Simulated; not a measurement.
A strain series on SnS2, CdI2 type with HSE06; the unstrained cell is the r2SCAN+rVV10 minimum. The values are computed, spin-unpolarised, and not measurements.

Input of the unstrained run:
```yaml
crystal:
  lattice:
    - [3.6607548088, 0.0, 0.0]
    - [-1.8303774044, 3.1703066615, 0.0]
    - [0.0, 0.0, 5.9617808635]
  atoms:
    - { symbol: Sn, position: [0.0, 0.0, 0.0] }
    - { symbol: S, position: [0.3333333333, 0.6666666667, 0.2455905353] }
    - { symbol: S, position: [0.6666666667, 0.3333333333, 0.7544094647] }
kpoints:
  mp_grid: { grid: [6, 6, 4] }
  band_path:
    path:
      - [0.0, 0.0, 0.0]
      - [0.5, 0.0, 0.0]
      - [0.3333333333, 0.3333333333, 0.0]
      - [0.0, 0.0, 0.5]
      - [0.5, 0.0, 0.5]
      - [0.3333333333, 0.3333333333, 0.5]
      - [0.0, -0.5, 0.25]
      - [-0.078125, 0.15625, 0.0]
      - [0.0, 0.463542, 0.322917]
    npoints: 1
hamiltonian:
  xc: hse06
scf:
  occupations: { method: fixed }
  n_extra_bands: 4
output:
  forces: true
  stress: true
  eigenvalues: true
```

Its main results, and the levels near the gap at the points of the path (eV from the Fermi energy, bands numbered from 0, names kept under strain):
```
Crystal: 3 atoms, lattice volume = 69.191 Å³
Basis set: ecut = 420 eV, 1327 PW (Γ)
Symmetry: 12 space group operations
Space group: P-3m1 (ITA 164)
k-points: 24 of 144
Free energy (F): -7834.664919 eV
Fermi energy:    5.577824 eV
--- Forces (eV/Å), atoms counted from 1 ---
  atom   1  Sn      0.00000      0.00000      0.00000
  atom   2  S       0.00000      0.00000    -0.26153
  atom   3  S       0.00000      0.00000      0.26153
--- Stress (GPa, compression-positive) ---
       -0.094706       0.000000       0.000000
        0.000000      -0.094706       0.000000
        0.000000       0.000000      -0.058496
  P = ⅓ Tr σ = -0.0826 GPa (-0.826 kbar)
```
```tsv
point	band_10	band_11	band_12	band_13	band_14	band_15
Γ	-0.275	-0.275	0.000	2.923	4.645	6.567
M	-2.670	-0.918	-0.223	2.580	5.561	7.068
K	-3.385	-1.335	-1.335	3.108	8.248	8.248
A	-0.700	-0.153	-0.153	4.052	4.718	6.321
L	-1.905	-0.690	-0.541	2.415	5.775	6.751
H	-3.729	-0.334	-0.334	4.119	6.584	6.584
(0,-1/2,1/4)	-2.423	-0.677	-0.380	2.387	5.648	7.369
(-0.078,0.156,0)	-0.510	-0.344	0.021	3.798	5.584	6.146
(0,0.464,0.323)	-2.176	-0.724	-0.450	2.336	5.761	7.387
```

Epitaxial -3.0 % in the xy plane, free normal strain +2.23 %. The input changes in these blocks:
```yaml
crystal:
  lattice:
    - [3.5509321645, 0.0, 0.0]
    - [-1.7754660822, 3.0751974616, 0.0]
    - [0.0, 0.0, 6.0949830907]
  atoms:
    - { symbol: Sn, position: [0.0, 0.0, 0.0] }
    - { symbol: S, position: [0.3333333333, 0.6666666667, 0.2465001899] }
    - { symbol: S, position: [0.6666666667, 0.3333333333, 0.7534998101] }
kpoints:
  mp_grid: { grid: [6, 6, 4] }
  band_path:
    path:
      - [0.0, 0.0, 0.0]
      - [0.5, 0.0, 0.0]
      - [0.3333333333, 0.3333333333, 0.0]
      - [0.0, 0.0, 0.5]
      - [0.5, 0.0, 0.5]
      - [0.3333333333, 0.3333333333, 0.5]
      - [0.0, -0.5, 0.25]
      - [0.0, 0.130208, -0.161458]
      - [0.0, 0.473958, 0.361979]
    npoints: 1
```

```
Crystal: 3 atoms, lattice volume = 66.556 Å³
Basis set: ecut = 420 eV, 1287 PW (Γ)
Symmetry: 12 space group operations
Space group: P-3m1 (ITA 164)
k-points: 24 of 144
Free energy (F): -7834.595603 eV
Fermi energy:    6.179500 eV
--- Forces (eV/Å), atoms counted from 1 ---
  atom   1  Sn      0.00000      0.00000      0.00000
  atom   2  S       0.00000      0.00000    -0.25803
  atom   3  S       0.00000      0.00000      0.25803
--- Stress (GPa, compression-positive) ---
        5.421829       0.000000       0.000000
        0.000000       5.421829       0.000000
        0.000000       0.000000      -0.089302
  P = ⅓ Tr σ = 3.5848 GPa (35.848 kbar)
```
```tsv
point	band_10	band_11	band_12	band_13	band_14	band_15
Γ	-0.463	-0.151	-0.151	3.319	4.944	6.810
M	-2.660	-1.188	-0.301	2.593	5.523	6.800
K	-3.775	-1.592	-1.592	2.986	7.842	7.842
A	-0.595	-0.046	-0.046	4.524	5.014	6.605
L	-2.302	-0.914	-0.578	2.302	5.567	6.434
H	-4.068	-0.663	-0.663	4.001	6.202	6.202
(0,-1/2,1/4)	-2.598	-0.954	-0.438	2.348	5.590	7.026
(0,0.130,-0.161)	-1.124	-0.491	0.034	4.286	5.702	6.564
(0,0.474,0.362)	-2.459	-0.958	-0.527	2.271	5.672	6.699
```

HSE06: the gap goes from 2.315 to 2.237 eV (-0.078 eV); the edges go from Γ–K (0.23) → (0, 0.464, 0.323) to (0, 0.130, -0.161) → (0, 0.474, 0.362).

Another run changes these blocks:
```yaml
crystal:
  lattice:
    - [3.7156661309, 0.0, 0.0]
    - [-1.8578330654, 3.2178612614, 0.0]
    - [0.0, 0.0, 5.8881846138]
  atoms:
    - { symbol: Sn, position: [0.0, 0.0, 0.0] }
    - { symbol: S, position: [0.3333333333, 0.6666666667, 0.2454537324] }
    - { symbol: S, position: [0.6666666667, 0.3333333333, 0.7545462676] }
kpoints:
  mp_grid: { grid: [6, 6, 4] }
  band_path:
    path:
      - [0.0, 0.0, 0.0]
      - [0.5, 0.0, 0.0]
      - [0.3333333333, 0.3333333333, 0.0]
      - [0.0, 0.0, 0.5]
      - [0.5, 0.0, 0.5]
      - [0.3333333333, 0.3333333333, 0.5]
      - [0.0, -0.5, 0.25]
      - [0.0, 0.455729, 0.307292]
    npoints: 1
```

```
Crystal: 3 atoms, lattice volume = 70.402 Å³
Basis set: ecut = 420 eV, 1387 PW (Γ)
Symmetry: 12 space group operations
Space group: P-3m1 (ITA 164)
k-points: 24 of 144
Free energy (F): -7834.649187 eV
Fermi energy:    5.527340 eV
--- Forces (eV/Å), atoms counted from 1 ---
  atom   1  Sn      0.00000      0.00000      0.00000
  atom   2  S       0.00000      0.00000    -0.26801
  atom   3  S       0.00000      0.00000      0.26801
--- Stress (GPa, compression-positive) ---
       -2.408928       0.000000       0.000000
        0.000000      -2.408928       0.000000
        0.000000       0.000000      -0.076654
  P = ⅓ Tr σ = -1.6315 GPa (-16.315 kbar)
```
```tsv
point	band_10	band_11	band_12	band_13	band_14	band_15
Γ	-0.538	-0.538	0.000	2.493	4.301	6.256
M	-2.858	-1.008	-0.386	2.360	5.360	6.980
K	-3.403	-1.431	-1.431	2.932	8.208	8.208
A	-0.951	-0.405	-0.405	3.615	4.377	5.984
L	-1.923	-0.807	-0.731	2.259	5.616	6.727
H	-3.779	-0.385	-0.385	3.941	6.539	6.539
(0,-1/2,1/4)	-2.465	-0.761	-0.556	2.191	5.451	7.330
(0,0.456,0.307)	-2.256	-0.827	-0.617	2.145	5.564	7.508
```

**Question.** Which strain is this, and what did it do?

**Answer.** Epitaxial +1.5 % in the xy plane, free normal strain -1.23 %, atoms relaxed again. HSE06: the gap goes from 2.315 to 2.145 eV (-0.170 eV); the edges go from Γ–K (0.23) → (0, 0.464, 0.323) to Γ → (0, 0.456, 0.307).

Isotropic +4.0 % on every length. The input changes in these blocks:
```yaml
crystal:
  lattice:
    - [3.8071850012, 0.0, 0.0]
    - [-1.9035925006, 3.2971189279, 0.0]
    - [0.0, 0.0, 6.2002520981]
  atoms:
    - { symbol: Sn, position: [0.0, 0.0, 0.0] }
    - { symbol: S, position: [0.3333333333, 0.6666666667, 0.2289856297] }
    - { symbol: S, position: [0.6666666667, 0.3333333333, 0.7710143703] }
kpoints:
  mp_grid: { grid: [6, 6, 4] }
  band_path:
    path:
      - [0.0, 0.0, 0.0]
      - [0.5, 0.0, 0.0]
      - [0.3333333333, 0.3333333333, 0.0]
      - [0.0, 0.0, 0.5]
      - [0.5, 0.0, 0.5]
      - [0.3333333333, 0.3333333333, 0.5]
      - [0.0, -0.5, 0.25]
      - [0.0, 0.471354, 0.278646]
    npoints: 1
```

```
Crystal: 3 atoms, lattice volume = 77.830 Å³
Basis set: ecut = 420 eV, 1521 PW (Γ)
Symmetry: 12 space group operations
Space group: P-3m1 (ITA 164)
k-points: 24 of 144
Free energy (F): -7834.588644 eV
Fermi energy:    4.191214 eV
--- Forces (eV/Å), atoms counted from 1 ---
  atom   1  Sn      0.00000      0.00000      0.00000
  atom   2  S       0.00000      0.00000    -0.26665
  atom   3  S       0.00000      0.00000      0.26665
--- Stress (GPa, compression-positive) ---
       -5.819694       0.000000       0.000000
        0.000000      -5.819694       0.000000
        0.000000       0.000000      -1.178712
  P = ⅓ Tr σ = -4.2727 GPa (-42.727 kbar)
```
```tsv
point	band_10	band_11	band_12	band_13	band_14	band_15
Γ	-0.481	-0.481	0.000	2.253	4.204	6.105
M	-2.312	-0.618	-0.328	2.297	5.434	7.378
K	-3.118	-0.928	-0.928	3.220	8.182	8.182
A	-0.888	-0.418	-0.418	3.097	4.238	5.952
L	-1.748	-0.569	-0.505	2.287	5.675	7.150
H	-3.325	-0.313	-0.313	3.798	6.902	6.902
(0,-1/2,1/4)	-2.064	-0.528	-0.416	2.239	5.535	7.531
(0,0.471,0.279)	-1.999	-0.561	-0.432	2.226	5.584	7.639
```

HSE06: the gap goes from 2.315 to 2.226 eV (-0.089 eV); the edges go from Γ–K (0.23) → (0, 0.464, 0.323) to Γ → (0, 0.471, 0.279).

Uniaxial -5.0 % along x, other directions held. The input changes in these blocks:
```yaml
crystal:
  lattice:
    - [3.4777170684, 0.0, 0.0]
    - [-1.7388585342, 3.1703066615, 0.0]
    - [0.0, 0.0, 5.9617808635]
  atoms:
    - { symbol: Sn, position: [0.0, 0.0, 0.0] }
    - { symbol: S, position: [0.3317991473, 0.6635982945, 0.2505588519] }
    - { symbol: S, position: [0.6682008527, 0.3364017055, 0.7494411481] }
kpoints:
  mp_grid: { grid: [6, 6, 4] }
  band_path:
    path:
      - [0.0, 0.0, 0.0]
      - [0.5, 0.0, 0.0]
      - [0.3333333333, 0.3333333333, 0.0]
      - [0.0, 0.0, 0.5]
      - [0.5, 0.0, 0.5]
      - [0.3333333333, 0.3333333333, 0.5]
      - [0.0, -0.5, 0.25]
      - [0.0, 0.158854, -0.143229]
      - [-0.466146, 0.002604, 0.333333]
    npoints: 1
```

```
Crystal: 3 atoms, lattice volume = 65.731 Å³
Basis set: ecut = 420 eV, 1277 PW (Γ)
Symmetry: 4 space group operations
Space group: C2/m (ITA 12)
k-points: 47 of 144
Free energy (F): -7834.568860 eV
Fermi energy:    6.517269 eV
--- Forces (eV/Å), atoms counted from 1 ---
  atom   1  Sn      0.00000      0.00000      0.00000
  atom   2  S       0.00000      0.00900    -0.25772
  atom   3  S       0.00000    -0.00900      0.25772
--- Stress (GPa, compression-positive) ---
        8.041333       0.000000       0.000000
        0.000000       1.789113      -0.030006
        0.000000      -0.030006       0.530912
  P = ⅓ Tr σ = 3.4538 GPa (34.538 kbar)
```
```tsv
point	band_10	band_11	band_12	band_13	band_14	band_15
Γ	-0.547	-0.402	-0.222	3.067	4.587	6.427
M	-2.990	-1.369	-0.572	2.279	5.134	6.603
K	-3.867	-1.895	-1.738	2.755	7.724	7.890
A	-0.654	-0.415	-0.083	4.319	4.643	6.202
L	-2.302	-1.066	-0.925	2.053	5.304	6.234
H	-4.234	-0.743	-0.693	3.914	5.958	6.141
(0,-1/2,1/4)	-2.426	-1.106	-0.348	2.470	5.761	7.032
(0,0.159,-0.143)	-1.285	-0.437	0.024	4.228	5.783	6.180
(-0.466,0.003,1/3)	-2.537	-1.124	-0.835	1.974	5.352	6.802
```

HSE06: the gap goes from 2.315 to 1.950 eV (-0.365 eV); the edges go from Γ–K (0.23) → (0, 0.464, 0.323) to (0, 0.159, -0.143) → (-0.466, 0.003, 1/3).

Spin-orbit coupling is left out, which matters wherever the heavy atoms make up the band edges.

The program warns that its thresholds are loose for a hybrid's stress.

The meshes of the hybrids are coarse, so their gaps aren't converged to the digits shown.

Time and hardware: 5 timed runs behind this (HSE06 single point; inputs of 3 atoms) took 86 s to 1.8 min of wall time each (median 1.7 min), on 2 threads of Arm Neoverse V1. Launch command: `dft run input.yaml --threads 2 --pin off --max-ram 2211MiB --backend cpu --events-out ev --progress --plain --runs-dir out`. The hosts were shared with other jobs. The program was a development build.
